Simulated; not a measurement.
## Surface calculation: bcc Sn (211), 4 layers

The slab is cut from the bcc crystal, which needn't be the stable phase, as relaxed on PAW files (27.77 Å³/atom), with 16 Å of vacuum and a dipole correction:

```yaml
crystal:
  lattice:
    - [3.30419, 0.00000, 0.00000]
    - [0.00000, 5.39572, 0.00000]
    - [0.00000, 0.00000, 20.67280]
  atoms:
    - { symbol: Sn, position: [0.00000, 0.25000, 0.38698] }
    - { symbol: Sn, position: [0.66667, 0.75000, 0.46233] }
    - { symbol: Sn, position: [0.33333, 0.25000, 0.53767] }
    - { symbol: Sn, position: [0.00000, 0.75000, 0.61302] }
```

Level of theory: DFT with PBE, scalar-relativistic, in the program; a Γ-centred 10×6×1 k mesh, Fermi–Dirac smearing of 0.05 eV, no spin polarisation. LAPW: all electrons, basis error target 1 meV/atom; PAW: frozen-core files, cutoff 420 eV.

The bulk energy comes from a cell in the slab's orientation on a 10×6×4 mesh. The surface energy is (E(slab) − N·E(bulk))/2A at zero smearing, the mean of both faces; thin slabs carry quantum-size effects.

Spin–orbit coupling is left out, which matters for the heavy atoms. Real surfaces of this kind reconstruct, which a 1×1 cell forbids.

Task: As cut, the LAPW slab lies 0.871 eV above 4 atoms of bulk. What surface energy is that?

Result: Over two faces of 17.83 Å² it is 24.4 meV/Å², and times 16.02 J/m² per eV/Å² that gives γ = 0.391 J/m².

Task: What do relaxation and the other method give, and what work function comes out?

Result: 

```json
{"method": "LAPW", "γ as cut (J/m²)": "0.391", "γ relaxed (J/m²)": "0.238", "Φ as cut (eV)": "3.83", "Φ relaxed (eV)": "3.99"}
{"method": "PAW", "γ as cut (J/m²)": "0.391", "γ relaxed (J/m²)": "0.238", "Φ as cut (eV)": "3.83", "Φ relaxed (eV)": "3.99"}
```

Task: How do the spacings between the planes relax?

Result: From the bottom face up: d12 -45.3 % of 1.558 Å, d23 +24.3 % of 1.558 Å, d34 -45.3 % of 1.558 Å.

Task: What changes if the images along the normal are cut off in place of the dipole correction?

Result: LAPW then gives: no gap, work function 3.99 eV; PAW: no gap, work function 3.99 eV.

Task: What changes if the vacuum is set to 11 Å?

Result: LAPW then gives: no gap, work function 3.98 eV; PAW: no gap, work function 3.98 eV. The program warns that the vacuum is too thin.

Cost: 10 timed runs behind this (inputs of 4 to 6 atoms) needed 5.4 to 91 s of wall time each (median 26 s), on one thread of AMD EPYC 9R45 (Zen 5). Launch command: `dft run input.yaml --threads 1 --pin off --max-ram 3584MiB --backend cpu --events-out ev --progress --plain --runs-dir out`. The hosts were shared, and the program was a development build.
